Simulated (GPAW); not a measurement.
## GaF in GPAW: convergence with basis set

Crystal: GaF.

```
CELL_PARAMETERS angstrom
2.88766 0.00000 0.00000
0.00000 2.88766 0.00000
0.00000 0.00000 3.91613
ATOMIC_POSITIONS crystal
Ga 0.00000 0.00000 0.00000
F 0.50000 0.50000 0.50000
```

The cell was built by a generator and needn't be a form met in nature.

| Quantity | Value |
| --- | --- |
| Program | GPAW 26.7.0 |
| Task | convergence study |
| Functional | PBE |
| Potentials or basis | GPAW PAW data sets (gpaw-data 1.2.1) |
| Basis | lcao:sz(dzp) |
| Grid spacing | 0.16 Å |
| k mesh | 7 × 7 × 5 |
| Occupations | fermi-dirac, width 0.05 eV |
| Spin | no spin polarisation |

These are the settings of the first run; the series varies basis set, with any setting tied to it.

Hardware: 1 thread of Arm Neoverse V1, on a shared host.

The values tried are lcao:sz(dzp), lcao:szp(dzp), lcao:dz(dzp), lcao:dzp, fd, pw, loosest first. From which on does the gap on the mesh stay within 0.01 eV of the tightest run that finished?

From lcao:dzp on.

```csv
basis set,"energy less the tightest run, at zero smearing (meV/atom)",gap on the mesh (eV),SCF cycles,CPU time (s),peak memory (GiB)
lcao:sz(dzp),627.88,1.121,10,28,0.17
lcao:szp(dzp),375.43,1.211,10,110,0.19
lcao:dz(dzp),189.11,0.780,11,42,0.17
lcao:dzp,112.53,0.774,11,140,0.19
fd,-65.61,0.767,12,28,0.25
pw,0.00,0.767,11,11,0.15
```

Not settled before the last step: the energy (to 1 meV/atom). The tightest run that finished is the yardstick and may itself not be fully converged.

Caveat, for the tightest run too: an odd mesh through Γ misses points on the zone boundary, where band edges often lie.
